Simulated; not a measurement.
All numbers below come from DFT PBE, scalar-relativistic, plane waves, PAW. All cells share a 420 eV cutoff and Γ-centred k meshes spaced at most about 0.3 Å⁻¹ (about 0.25 or finer for metals, 2π included). No spin polarisation.

Temperature and zero-point effects are left out.

Question: Order these relaxed structures of Nb2Br by energy, lowest first, with the energy over the lowest of them.
A. Space group P4/mmm (No. 123), tetragonal, a = 4.475 Å, c = 2.991 Å. Around Nb lie 4 Br at 2.69 Å and 6 Nb at 2.99–3.16 Å; Br is surrounded by 8 Nb at 2.69 Å and 2 Br at 2.99 Å.
B. Space group R3m (No. 160), trigonal, a = 3.335 Å, c = 18.934 Å. Around Nb on its first site lie 3 Nb at 2.69 Å, 3 Br at 2.95 Å and 6 Nb at 3.33 Å; Nb on its second site has 3 Nb at 2.69 Å, 3 Br at 2.93 Å and 6 Nb at 3.33 Å; Br is surrounded by 6 Nb at 2.93–2.95 Å and 6 Br at 3.33 Å.
C. Space group R-3m (No. 166), trigonal, a = 3.306 Å, c = 19.272 Å. Around Nb lie 3 Nb at 2.69 Å, 3 Br at 2.96 Å and 6 Nb at 3.31 Å; Br is surrounded by 6 Nb at 2.96 Å and 6 Br at 3.31 Å.
D. Space group I4_1/amd (No. 141), tetragonal, a = 5.235 Å, c = 8.696 Å. Around Nb lie 3 Nb at 2.67–2.70 Å, 2 Br at 2.74 Å, 1 Br at 3.00 Å and 4 Nb at 3.40 Å; Br has 4 Nb at 2.74 Å, 2 Nb at 3.00 Å and 4 Br at 3.40 Å.

Answer: B (0 meV/atom), C (17 meV/atom), D (297 meV/atom), A (995 meV/atom). Counting Br atoms around Nb (those within 1.25 times the shortest such distance or 1.15 times the sum of covalent radii; a plus sign parts nearer from farther groups): B has Nb 3; C has Nb 3; D has Nb 2+1; A has Nb 4. All come from invented guesses. Even the lowest of the cells shown lies +0.11 eV/atom against the elements.

The k mesh leaves some 4 meV/atom of noise in the energy of each metallic cell. In R3m, R-3m, P4/mmm an odd number of electrons in the primitive cell allows no gap without spin; a larger cell or a magnetic state could open one. A magnetic state wasn't ruled out in cells without spin, among them R3m, R-3m, P4/mmm. Cells relaxed within their symmetry can be saddle points. Some candidate types were left out of the draw beforehand, so a known form may be missing.
